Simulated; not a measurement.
Method: DFT PBE, scalar-relativistic, plane waves, PAW. All cells share a 420 eV cutoff and Γ-centred k meshes spaced at most about 0.3 Å⁻¹ (2π included). No spin polarisation.

These are static total energies at zero pressure.

Compare these two cells of SiGe5C6, each relaxed at this level.

1.

```xyz
12
Lattice="3.2271 0.0000 0.0000 -1.6136 2.7948 0.0000 0.0000 0.0000 15.8641" Properties=species:S:1:pos:R:3 pbc="T T T"
Si    0.0000    0.0000   15.8467
Ge    0.0000    1.8632   13.2631
Ge    1.6136    0.9316    5.2581
Ge    1.6136    0.9316   10.5995
Ge    0.0000    1.8632    2.5912
Ge    0.0000    0.0000    7.9315
C     0.0000    0.0000   13.9467
C     0.0000    0.0000    5.9296
C     0.0000    1.8632   11.2712
C     1.6136    0.9316    3.2654
C     1.6136    0.9316    8.6073
C     0.0000    1.8632    0.5801
```

2.

```xyz
12
Lattice="3.2219 0.0000 0.0000 -1.6109 2.7902 0.0000 0.0000 0.0000 15.9075" Properties=species:S:1:pos:R:3 pbc="T T T"
Si    0.0000    0.0000    7.9919
Ge    1.6109    0.9301    0.0243
Ge    1.6109    0.9301    5.3808
Ge    1.6109    0.9301   10.5795
Ge    0.0000    0.0000    2.7011
Ge    0.0000    0.0000   13.2551
C     1.6109    0.9301    2.0256
C     1.6109    0.9301    7.3972
C     1.6109    0.9301   12.5798
C     0.0000    0.0000    4.7025
C     0.0000    0.0000    9.8924
C     0.0000    0.0000   15.2564
```

Question: Which is lower in energy, and by how much?

Answer: They are level within the accuracy (2 meV/atom apart, with cell 1 the lower in these runs). Cell 1 has space group P3m1 (No. 156), 11.9 Å³/atom and a gap of 1.78 eV on its mesh; cell 2 has Si and Ge ordered on wurtzite sites, space group P3m1 (No. 156), 11.9 Å³/atom and a gap of 2.14 eV. Counting C atoms around Ge and Si (those within 1.25 times the shortest such distance or 1.15 times the sum of covalent radii), cell 1 and cell 2 both have Si 4, Ge 4. Even the lower one lies +0.35 eV/atom against the reference forms of the elements (uncorrected), so neither is stable at this level. Both come from invented guesses. The lowest form computed isn't among them: it has Si and Ge ordered on zinc blende sites, space group C222 (No. 21), 11.9 Å³/atom and lies 9 meV/atom below the best shown.

Kohn–Sham gaps at this level usually fall short of measured ones. Cells relaxed within their symmetry can be saddle points. Some structure types and database cells were kept out of the candidates from the start, so a known form may be missing.
